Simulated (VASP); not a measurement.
# AlGaAs2 (an interface model) in VASP: notebook

The runs below take AlGaAs2 (an interface model) through relaxation of cell and atoms, electrostatic potential, with PBE.

Everything below comes from runs of VASP 6.6.1. Logs are shortened: lines on timing, memory, paths and dates and some standing lists are left out, and cuts for length are marked.

### 1 Starting point

The cell holds a interface, 32 atoms: a = 4.040 Å, b = 5.713 Å, c = 32.319 Å, α = 90.00°, β = 90.00°, γ = 90.00°.

### 2 Relaxation of cell and atoms, PBE

Contents of INCAR:

```
SYSTEM = AlGaAs2
ALGO = Normal ; EDIFF = 1E-6
EDIFFG = -0.02 ; ENCUT = 600
GGA = PE ; IBRION = 2
ISIF = 3 ; ISMEAR = 0
KPAR = 8 ; LASPH = .TRUE.
LATTICE_CONSTRAINTS = .FALSE. .FALSE. .TRUE. ; LCHARG = .FALSE.
LREAL = .FALSE. ; LWAVE = .FALSE.
NELM = 80 ; NSW = 40
PREC = Accurate ; SIGMA = 0.05
```

Contents of KPOINTS:

```
k-points
0
G
  7 5 1
  0 0 0
```

Contents of POSCAR:

```
AlGaAs2
1.0
    4.0396952780      0.0000000000      0.0000000000
    0.0000000000      5.7129918500      0.0000000000
    0.0000000000      0.0000000000     32.3193699944
Al As Ga
8 16 8
Direct
    0.0000000000      0.0000000000      0.0000000000
    0.5000000000      0.5000000000      0.0616049555
    0.0000000000      0.0000000000      0.1232099110
    0.5000000000      0.5000000000      0.1848148665
    0.0000000000      0.0000000000      0.2464198219
    0.5000000000      0.5000000000      0.3080247774
    0.0000000000      0.0000000000      0.3696297329
    0.5000000000      0.5000000000      0.4312346884
    0.0000000000      0.2500000000      0.0616049555
    0.5000000000      0.7500000000      0.0000000000
    0.0000000000      0.2500000000      0.1848148665
    0.5000000000      0.7500000000      0.1232099110
    0.0000000000      0.2500000000      0.3080247774
    0.5000000000      0.7500000000      0.2464198219
    0.0000000000      0.2500000000      0.4312346884
    0.5000000000      0.7500000000      0.3696297329
    0.0000000000      0.2500000000      0.5562346884
    0.5000000000      0.7500000000      0.4928396439
    0.0000000000      0.2500000000      0.6830247774
    0.5000000000      0.7500000000      0.6196297329
    0.0000000000      0.2500000000      0.8098148665
    0.5000000000      0.7500000000      0.7464198219
    0.0000000000      0.2500000000      0.9366049555
    0.5000000000      0.7500000000      0.8732099110
    0.0000000000      0.0000000000      0.4928396439
    0.5000000000      0.5000000000      0.5562346884
    0.0000000000      0.0000000000      0.6196297329
    0.5000000000      0.5000000000      0.6830247774
    0.0000000000      0.0000000000      0.7464198219
    0.5000000000      0.5000000000      0.8098148665
    0.0000000000      0.0000000000      0.8732099110
    0.5000000000      0.5000000000      0.9366049555
```

Potentials or basis: VASP PAW PBE potentials, release 64 (Al, As, Ga_d).

Command:

```console
> cat potpaw_PBE.64/Al/POTCAR potpaw_PBE.64/As/POTCAR potpaw_PBE.64/Ga_d/POTCAR > POTCAR
> mpirun -np 8 vasp_std > vasp.out
```

OUTCAR:

```text
SYSTEM = AlGaAs2
   EDIFF = 1E-6
   EDIFFG = -0.02
   ENCUT = 600
   GGA = PE
   IBRION = 2
   ISIF = 3
   ISMEAR = 0
   LASPH = .TRUE.
   LREAL = .FALSE.
   NELM = 80
   NSW = 40
   PREC = Accurate

 ion  position               nearest neighbor table
   1  0.000  0.000  0.000-   9 2.45  10 2.47  10 2.47  23 2.50
   2  0.500  0.500  0.062-  10 2.45  12 2.45   9 2.47   9 2.47
   3  0.000  0.000  0.123-  11 2.45   9 2.45  12 2.47  12 2.47
   4  0.500  0.500  0.185-  14 2.45  12 2.45  11 2.47  11 2.47
   5  0.000  0.000  0.246-  11 2.45  13 2.45  14 2.47  14 2.47
   6  0.500  0.500  0.308-  14 2.45  16 2.45  13 2.47  13 2.47
[... 24 lines left out ...]
  31  0.000  0.000  0.873-  24 2.47  24 2.47  23 2.50  21 2.50
  32  0.500  0.500  0.937-  23 2.47  23 2.47  24 2.50  10 2.50

  LATTYP: Found a simple orthorhombic cell.
 ALAT       =     4.0396952780
 B/A-ratio  =     1.4142135624
 C/A-ratio  =     8.0004475017

  Lattice vectors:

 A1 = (   4.0396952780,   0.0000000000,   0.0000000000)
 A2 = (   0.0000000000,   5.7129918500,   0.0000000000)
 A3 = (   0.0000000000,   0.0000000000,  32.3193699944)

Analysis of symmetry for initial positions (statically):
=====================================================================
 Subroutine PRICEL returns:
 Original cell was already a primitive cell.

 Routine SETGRP: Setting up the symmetry group for a
 simple orthorhombic supercell.

 Subroutine GETGRP returns: Found  2 space group operations
 (whereof  2 operations were pure point group operations)
 out of a pool of  8 trial point group operations.

The static configuration has the point symmetry C_1h.

Analysis of symmetry for dynamics (positions and initial velocities):
=====================================================================
 Subroutine PRICEL returns:
 Original cell was already a primitive cell.

 Routine SETGRP: Setting up the symmetry group for a
 simple orthorhombic supercell.

 Subroutine GETGRP returns: Found  2 space group operations
 (whereof  2 operations were pure point group operations)
 out of a pool of  8 trial point group operations.

The dynamic configuration has the point symmetry C_1h.

 Subroutine INISYM returns: Found  2 space group operations
 (whereof  2 operations are pure point group operations),
 and found     1 'primitive' translations

----------------------------------------------------------------------------------------

                                     Primitive cell

  volume of cell :     745.8905

  direct lattice vectors                    reciprocal lattice vectors
     4.039695278  0.000000000  0.000000000     0.247543424  0.000000000  0.000000000
     0.000000000  5.712991850  0.000000000     0.000000000  0.175039634  0.000000000
     0.000000000  0.000000000 32.319369994     0.000000000  0.000000000  0.030941197

  length of vectors
     4.039695278  5.712991850 32.319369994     0.247543424  0.175039634  0.030941197

  position of ions in fractional coordinates (direct lattice)
     0.000000000  0.000000000  0.000000000
     0.500000000  0.500000000  0.061604956
     0.000000000  0.000000000  0.123209911
     0.500000000  0.500000000  0.184814866
     0.000000000  0.000000000  0.246419822
     0.500000000  0.500000000  0.308024777
[... 24 lines left out ...]
     0.000000000  0.000000000  0.873209911
     0.500000000  0.500000000  0.936604956

  ion indices of the primitive-cell ions
   primitive index   ion index
                 1           1
                 2           2
                 3           3
                 4           4
                 5           5
                 6           6
[... 24 lines left out ...]
                31          31
                32          32

----------------------------------------------------------------------------------------

 KPOINTS: k-points

Automatic generation of k-mesh.
 Grid dimensions read from file:
 generate k-points for:    7    5    1

 Generating k-lattice:

  Cartesian coordinates                     Fractional coordinates (reciprocal lattice)
     0.035363346  0.000000000  0.000000000     0.142857143  0.000000000  0.000000000
     0.000000000  0.035007927  0.000000000     0.000000000  0.200000000  0.000000000
     0.000000000  0.000000000  0.030941197     0.000000000  0.000000000  1.000000000

  Length of vectors
     0.035363346  0.035007927  0.030941197

  Shift w.r.t. Gamma in fractional coordinates (k-lattice)
     0.000000000  0.000000000  0.000000000

 Subroutine IBZKPT returns following result:
 ===========================================

 Found     12 irreducible k-points:

 Following reciprocal coordinates:
            Coordinates               Weight
  0.000000  0.000000  0.000000      1.000000
  0.142857  0.000000  0.000000      2.000000
  0.285714  0.000000  0.000000      2.000000
  0.428571  0.000000  0.000000      2.000000
  0.000000  0.200000  0.000000      2.000000
  0.142857  0.200000  0.000000      4.000000
  0.285714  0.200000  0.000000      4.000000
  0.428571  0.200000  0.000000      4.000000
  0.000000  0.400000  0.000000      2.000000
  0.142857  0.400000  0.000000      4.000000
  0.285714  0.400000  0.000000      4.000000
  0.428571  0.400000  0.000000      4.000000
   k-points           NKPTS =     12   k-points in BZ     NKDIM =     12   number of bands    NBANDS=    124
   number of dos      NEDOS =    301   number of ions     NIONS =     32
   total plane-waves  NPLWV = 414720
   dimension x,y,z NGX =    32 NGY =   48 NGZ =  270
   dimension x,y,z NGXF=    64 NGYF=   96 NGZF=  540
   ions per type =               8  16   8
   NGX,Y,Z   is equivalent  to a cutoff of  13.17, 13.97, 13.89 a.u.
   NGXF,Y,Z  is equivalent  to a cutoff of  26.34, 27.94, 27.78 a.u.
 SYSTEM =  AlGaAs2
   PREC   = accura    normal or accurate (medium, high low for compatibility)
   ISTART =      0    job   : 0-new  1-cont  2-samecut
   ICHARG =      2    charge: 1-file 2-atom 10-const
   ISPIN  =      1    spin polarized calculation?
   LNONCOLLINEAR =      F non collinear calculations
   LSORBIT =      F    spin-orbit coupling
   LASPH  =      T    aspherical Exc in radial PAW
   ENCUT  =  600.0 eV  44.10 Ry    6.64 a.u.   8.07 11.41 64.55*2*pi/ulx,y,z
   NELM   =     80;   NELMIN=  2; NELMDL= -5     # of ELM steps
   EDIFF  = 0.1E-05   stopping-criterion for ELM
   LREAL  =      F    real-space projection
   EDIFFG = -.2E-01   stopping-criterion for IOM
   NSW    =     40    number of steps for IOM
   IBRION =      2    ionic relax: 0-MD 1-quasi-New 2-CG
   NFREE  =      1    steps in history (QN), initial steepest desc. (CG)
   ISIF   =      3    stress and relaxation
   ISYM   =      2    0-nonsym 1-usesym 2-fastsym
   POTIM  = 0.5000    time-step for ionic-motion
   TEBEG  =    0.0;   TEEND  =   0.0 temperature during run
   PSTRESS=    0.0 pullay stress
   NELECT =     208.0000    total number of electrons
   NUPDOWN=      -1.0000    fix difference up-down
   EMIN   =  10.00;   EMAX   =-10.00  energy-range for DOS
   EFERMI =   0.00;   METHOD = LEGACY
   ISMEAR =     0;   SIGMA  =   0.05  broadening in eV -4-tet -1-fermi 0-gaus
   EFERMI_NEDOS =   21; number of points for ismear=-14 and -15
   IALGO  =     38    algorithm
   IMIX   =      4    mixing-type and parameters
     AMIX     =   0.40;   BMIX     =  1.00
     AMIX_MAG =   1.60;   BMIX_MAG =  1.00
  volume/ion in A,a.u.               =      23.31       157.30
  Fermi-wavevector in a.u.,A,eV,Ry     =   1.069558  2.021171 15.564436  1.143954
  Thomas-Fermi vector in A             =   2.205241
   LORBIT       =      0    0 simple, 1 ext, 2 COOP (PROOUT), +10 PAW based schemes
   GGA     = PE    functional components
   LHFCALC =     F    Hartree Fock is set to
   AEXX    =    0.0000 exact exchange contribution
   IVDW    =     0    specifies the selected vdW correction
   LEPSILON=     F    determine dielectric tensor
   LRPA    =     F    only Hartree local field effects (RPA)
 conjugate gradient relaxation of ions
 non-spin polarized calculation
 Gauss-broadening in eV      SIGMA  =   0.05
  energy-cutoff  :      600.00
  volume of cell :      745.89
 maximum number of plane-waves:     24964
   NGX = 17   NGY = 23   NGZ =129

--------------------------------------- Ionic step        1  -------------------------------------------

 number of electron     208.0000068 magnetization

 Free energy of the ion-electron system (eV)
  ---------------------------------------------------
  ext. energy  EPLUGINS =         0.00000000
  ---------------------------------------------------
  free energy    TOTEN  =      -141.17966459 eV

  energy without entropy =     -141.17966459  energy(sigma->0) =     -141.17966459

------------------------ aborting loop because EDIFF is reached ----------------------------------------

  FORCE on cell =-STRESS in cart. coord.  units (eV):
  Direction    XX          YY          ZZ          XY          YZ          ZX
  --------------------------------------------------------------------------------------
  -------------------------------------------------------------------------------------
  Total        4.7070755      4.7287333      5.0674456      0.0000000     -0.0024781      0.0000000
  in kB       10.1108264     10.1573473     10.8849033      0.0000000     -0.0053230      0.0000000
  external PRESSURE =      10.3843590 kB  Pullay stress =       0.0000000 kB
[... 179 lines left out ...]
  FREE ENERGIE OF THE ION-ELECTRON SYSTEM (eV)
  ---------------------------------------------------
  free  energy   TOTEN  =      -141.2150538918 eV

  energy  without entropy=     -141.2150538918  energy(sigma->0) =     -141.21505389

[... ionic steps 4 to 16 ...]

--------------------------------------- Ionic step       17  -------------------------------------------

 number of electron     208.0000071 magnetization

------------------------ aborting loop because EDIFF is reached ----------------------------------------

  FORCE on cell =-STRESS in cart. coord.  units (eV):
  Direction    XX          YY          ZZ          XY          YZ          ZX
  --------------------------------------------------------------------------------------
  -------------------------------------------------------------------------------------
  Total        3.8025387      2.7148536      0.1474940      0.0000000      0.0036702      0.0000000
  in kB        8.1072056      5.7882057      0.3144646      0.0000000      0.0078251      0.0000000
  external PRESSURE =       4.7366253 kB  Pullay stress =       0.0000000 kB
[... 117 lines left out ...]
  energy  without entropy=     -141.2516985538  energy(sigma->0) =     -141.25169855

--------------------------------------- Ionic step       19  -------------------------------------------

 number of electron     208.0000069 magnetization

 Free energy of the ion-electron system (eV)
  ---------------------------------------------------
  ext. energy  EPLUGINS =         0.00000000
  ---------------------------------------------------
  free energy    TOTEN  =      -141.25214303 eV

  energy without entropy =     -141.25214303  energy(sigma->0) =     -141.25214303

 E-fermi :   4.0063     XC(G=0):  -9.1585

 val. band max:        3.7853411061   @ k =   0.0000   0.0000   0.0000
 cond. band min:       4.4538722595   @ k =   0.0000   0.0000   0.0000
 fundamental gap:      0.6685311534
 Fermi energy:         4.0062776333

 k-point     1 :       0.0000    0.0000    0.0000
  band No.  band energies     occupation
      1     -11.0314      2.00000
      2     -11.0283      2.00000
      3     -11.0171      2.00000
      4     -11.0048      2.00000
      5     -10.9906      2.00000
      6     -10.9791      2.00000
[... 1417 lines left out ...]
    115       6.7943      0.00000
    116       6.7961      0.00000
 [bands above 116 left out]

------------------------ aborting loop because EDIFF is reached ----------------------------------------

  FORCE on cell =-STRESS in cart. coord.  units (eV):
  Direction    XX          YY          ZZ          XY          YZ          ZX
  --------------------------------------------------------------------------------------
  -------------------------------------------------------------------------------------
  Total        3.8294826      2.5984802     -0.2199175      0.0000000     -0.0053823      0.0000000
  in kB        8.1612953      5.5378145     -0.4686826      0.0000000     -0.0114706      0.0000000
  external PRESSURE =       4.4101424 kB  Pullay stress =       0.0000000 kB
[... 47 lines left out ...]
  FREE ENERGIE OF THE ION-ELECTRON SYSTEM (eV)
  ---------------------------------------------------
  free  energy   TOTEN  =      -141.2521430282 eV

  energy  without entropy=     -141.2521430282  energy(sigma->0) =     -141.25214303

 reached required accuracy - stopping structural energy minimisation
```

It took 74 min on 8 MPI ranks of Intel Xeon 6975P-C (Granite Rapids), shared host; peak memory 1.6 GiB.

Results:

| Quantity | Value |
| --- | --- |
| Free energy | -141.2521 eV |
| Relaxed volume | 23.49 Å³/atom |
| Relaxed cell | a = 4.040 Å, b = 5.713 Å, c = 32.575 Å, α = 90.00°, β = 90.00°, γ = 90.00° |
| Space group after relaxing (to 0.05 Å) | Pmn2_1 (No. 31) |
| Energy gained by relaxing | 2.3 meV/atom |
| Ionic steps | 19 |
| Pressure after relaxing | 0.4 GPa |
| Largest force after relaxing | 0.011 eV/Å |
| Band gap on the k mesh | 0.67 eV, direct |

Forces in eV/Å, atoms in the order of the input:
```
Al   0.000  0.001  0.001
Al   0.000  0.003  0.006
Al   0.000  0.001  0.003
Al   0.000  0.002  0.003
Al   0.000  0.006  0.000
Al   0.000  0.001 -0.001
Al   0.000  0.000  0.002
Al   0.000  0.003 -0.001
As   0.000  0.001  0.008
As   0.000 -0.004  0.007
As   0.000 -0.001 -0.007
As   0.000 -0.001 -0.005
As   0.000 -0.001  0.006
As   0.000 -0.009 -0.003
As   0.000 -0.001 -0.010
As   0.000  0.000  0.004
As   0.000 -0.007 -0.009
As   0.000 -0.001 -0.007
As   0.000 -0.003  0.006
As   0.000 -0.003  0.005
As   0.000 -0.003 -0.007
As   0.000  0.005  0.001
As   0.000 -0.005  0.007
As   0.000 -0.006 -0.004
Ga   0.000  0.003 -0.001
Ga   0.000  0.002 -0.002
Ga   0.000  0.003  0.002
Ga   0.000  0.004  0.001
Ga   0.000 -0.001  0.002
Ga   0.000  0.003 -0.004
Ga   0.000  0.003 -0.004
Ga   0.000  0.004  0.001
```

The path:
```csv
step,energy change (eV),largest force (eV/Å),pressure (GPa),volume (Å³)
1,0.0000,0.2629,1.04,745.89
2,-0.0354,0.1434,0.51,751.59
3,-0.0354,0.1406,0.49,751.73
4,-0.0416,0.0758,0.49,751.73
5,-0.0428,0.0891,0.48,751.74
6,-0.0463,0.0676,0.45,751.99
7,-0.0516,0.0687,0.41,752.58
8,-0.0497,0.1736,0.30,753.75
9,-0.0528,0.1062,0.36,753.02
10,-0.0552,0.0946,0.39,752.81
11,-0.0603,0.0614,0.42,752.21
12,-0.0638,0.0828,0.52,751.00
13,-0.0668,0.0576,0.50,751.15
14,-0.0691,0.0570,0.48,751.32
15,-0.0697,0.0801,0.46,751.66
16,-0.0701,0.0642,0.48,751.51
17,-0.0720,0.0259,0.47,751.47
18,-0.0720,0.0277,0.47,751.47
19,-0.0725,0.0112,0.44,751.78
```

Final structure:
```cif
data_structure
_symmetry_space_group_name_H-M 'P 1'
_symmetry_Int_Tables_number 1
_cell_length_a 4.0397
_cell_length_b 5.7130
_cell_length_c 32.5746
_cell_angle_alpha 90.000
_cell_angle_beta 90.000
_cell_angle_gamma 90.000
_cell_volume 751.78
loop_
_atom_site_label
_atom_site_type_symbol
_atom_site_fract_x
_atom_site_fract_y
_atom_site_fract_z
_atom_site_occupancy
Al1 Al 0.00000 0.00034 0.99681 1
Al2 Al 0.50000 0.50069 0.05915 1
Al3 Al 0.00000 0.00089 0.12156 1
Al4 Al 0.50000 0.50085 0.18397 1
Al5 Al 0.00000 0.00077 0.24635 1
Al6 Al 0.50000 0.50088 0.30874 1
Al7 Al 0.00000 0.00084 0.37114 1
Al8 Al 0.50000 0.50035 0.43350 1
As1 As 0.00000 0.24997 0.05914 1
As2 As 0.50000 0.75056 0.99687 1
As3 As 0.00000 0.24998 0.18398 1
As4 As 0.50000 0.75000 0.12157 1
As5 As 0.00000 0.25009 0.30872 1
As6 As 0.50000 0.75013 0.24636 1
As7 As 0.00000 0.25042 0.43348 1
As8 As 0.50000 0.75004 0.37112 1
As9 As 0.00000 0.24943 0.55871 1
As10 As 0.50000 0.74859 0.49595 1
As11 As 0.00000 0.24877 0.68382 1
As12 As 0.50000 0.74895 0.62124 1
As13 As 0.00000 0.24877 0.80914 1
As14 As 0.50000 0.74858 0.74648 1
As15 As 0.00000 0.24870 0.93441 1
As16 As 0.50000 0.74925 0.87173 1
Ga1 Ga 0.00000 0.00049 0.49617 1
Ga2 Ga 0.50000 0.50066 0.55864 1
Ga3 Ga 0.00000 0.00007 0.62121 1
Ga4 Ga 0.50000 0.49996 0.68383 1
Ga5 Ga 0.00000 0.00010 0.74647 1
Ga6 Ga 0.50000 0.50006 0.80917 1
Ga7 Ga 0.00000 0.00042 0.87177 1
Ga8 Ga 0.50000 0.50040 0.93424 1
```

(Part 1 of 2 ends here.)
